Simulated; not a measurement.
**Course of a relaxation: LiF**

The cell of LiF is invented: 4-connected net, two elements alternating (Pa-3, No. 205). Lengths were set from tabulated atomic sizes, so they are only a guess.

```
Li F
1.0
     4.92291    0.00000    0.00000
     0.00000    4.92291    0.00000
     0.00000    0.00000    4.92291
Li F
8 8
Cartesian
  4.1898 4.1898 4.1898
  3.1946 0.7331 1.7283
  1.7283 3.1946 0.7331
  0.7331 1.7283 3.1946
  1.7283 4.1898 3.1946
  3.1946 1.7283 4.1898
  4.1898 3.1946 1.7283
  0.7331 0.7331 0.7331
  3.1946 3.1946 3.1946
  1.7283 1.7283 1.7283
  0.7331 3.1946 4.1898
  4.1898 0.7331 3.1946
  3.1946 4.1898 0.7331
  4.1898 1.7283 0.7331
  0.7331 4.1898 1.7283
  1.7283 0.7331 4.1898
```

These are results of an electronic-structure code, DFT PBE, scalar-relativistic, plane waves, PAW, not measurements. Cutoff 420 eV, Gaussian smearing, Γ-centred meshes. Cell and atoms relax first on a coarse mesh and then on a converged one. In between, the cell is made exact in the group found at 0.06 Å. The steps can't lower the symmetry of their start. No spin polarisation.

Steps on the 4×4×4 mesh (16 atoms, 8 steps). The free energy counts from the last step; the plane-wave basis is renewed at times, which shifts energy and pressure.

```csv
step,ΔF (meV/atom),V (Å³/atom),P (GPa),largest force component (eV/Å)
1,143.4,7.46,25.17,0.093
2,74.4,8.06,14.22,0.073
3,35.3,8.99,1.27,0.006
4,35.3,9.09,0.02,0.002
5,9.3,9.09,4.48,0.001
6,3.7,9.48,1.70,0.010
7,4.4,9.80,0.01,0.026
8,0.0,9.80,0.23,0.027
```

The relaxed structure, after a last relaxation on the converged mesh:

```
CELL_PARAMETERS angstrom
5.39429 0.00000 0.00000
0.00000 5.39429 0.00000
0.00000 0.00000 5.39429
ATOMIC_POSITIONS crystal
Li 0.84438 0.84438 0.84438
Li 0.65562 0.15562 0.34438
Li 0.34438 0.65562 0.15562
Li 0.15562 0.34438 0.65562
Li 0.34438 0.84438 0.65562
Li 0.65562 0.34438 0.84438
Li 0.84438 0.65562 0.34438
Li 0.15562 0.15562 0.15562
F 0.64962 0.64962 0.64962
F 0.35038 0.35038 0.35038
F 0.14962 0.64962 0.85038
F 0.85038 0.14962 0.64962
F 0.64962 0.85038 0.14962
F 0.85038 0.35038 0.14962
F 0.14962 0.85038 0.35038
F 0.35038 0.14962 0.85038
```

The symmetry stays Pa-3 (No. 205). The volume per atom grows by 31.6 %, from 7.5 to 9.8 Å³. The shortest distance goes from 1.72 Å (Li–F) to 1.82 Å (Li–F). The energy falls by about 0.14 eV/atom (the start's value is from the coarse mesh). Li has 1 F at 1.82 Å and 3 F at 1.95 Å; around F lie 1 Li at 1.82 Å and 3 Li at 1.95 Å.

For LiF, the volume per atom is 9.81 Å³, the density is 2.20 g/cm³ and the formation energy is −2.865 eV/atom. The gap on the 4×4×4 mesh of the 16-atom cell is 7.46 eV.

The zero of energy is the elements' standard structures at the same level (F₂ as a molecule); no fitted shifts are applied.

The last run used Gaussian smearing of 0.02 eV. Kohn–Sham gaps at this level usually fall short of measured ones. A later test with randomly moved atoms came back to the same energy, though modes that don't fit the test's cell weren't probed. In all, the 3 runs took 56 s on 1 thread of Intel(R) Xeon(R) Platinum 8488C (Sapphire Rapids), with other jobs on the host.
